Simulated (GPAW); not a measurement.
Runs of GPAW 26.7.0 on CuO. Symmetry: P6_3/mmc, No. 194, hexagonal system. The conventional cell has a = 3.180 Å, b = 3.180 Å, c = 4.431 Å, α = 90.00°, β = 90.00°, γ = 120.00°. Cu (site symmetry -3m) is surrounded by 6 O at 2.14 Å and 2 Cu at 2.22 Å. O (site symmetry -6m2) is surrounded by 6 Cu at 2.14 Å. Measurements of this composition are mostly on another form, of space group No. 15.

```tsv
level	potentials or basis	cell	optimizer	fmax	max steps	target pressure	gap on the mesh (eV)	pressure (GPa)	relaxed volume (Å³/atom)
PBEint	PAW data sets generated in the run's folder for this functional, pw	relaxed	FIRE	0.05 eV/Å	60	-	none	0.1	9.45
RPBE+D3	the program's PAW data sets (release 1.2.1) made for this functional, pw	relaxed	BFGS	0.01 eV/Å	40	-	none	0.1	(a)
PBEsol+D4	PAW data sets generated in the run's folder for this functional, pw	relaxed to -2 GPa	FIRE	0.01 eV/Å	100	-2 GPa	none	-2.0	-
PBE+D3(BJ)	GPAW PAW data sets (gpaw-data 1.2.1), pw	relaxed	BFGS	0.05 eV/Å	60	-	none	-0.1	9.48
```

Alike in all rows: task relaxation of cell and atoms; no spin polarisation; k mesh 6 × 6 × 4; cutoff (eV) 800; smearing fermi-dirac 0.05 eV; the mesh is coarse, so values aren't converged.

**Question.** Fill in the values left out.

**Answer.** (a) 9.70.

Caveats: all runs use coarse meshes; with this Cu data set, volumes or pressures lay over 1.5 % or 2 GPa off other programs in two to four cells of ten; the real-space grid changes only in steps as the cell moves; the run has no spin polarisation; semilocal functionals often make such compounds metallic where correlation or magnetic order opens a gap, which also shifts bond lengths; pairwise dispersion overbinds metals, which lowers pressure and volume (some runs).

A gap of «none» marks a metal or a gap under the smearing width.

Wall-clock times with 4 atoms in the input: PBE+D3(BJ) cell relaxation, 1.7 min; RPBE+D3 cell relaxation, 2.6 min; PBEint cell relaxation, 4.2 min; PBEsol+D4 cell relaxation, 15 min. They ran on one thread of AMD EPYC 9R45 (Zen 5) or Intel Xeon 6975P-C (Granite Rapids). This isn't a like-for-like benchmark. The hosts were shared with other jobs, which can slow a run.
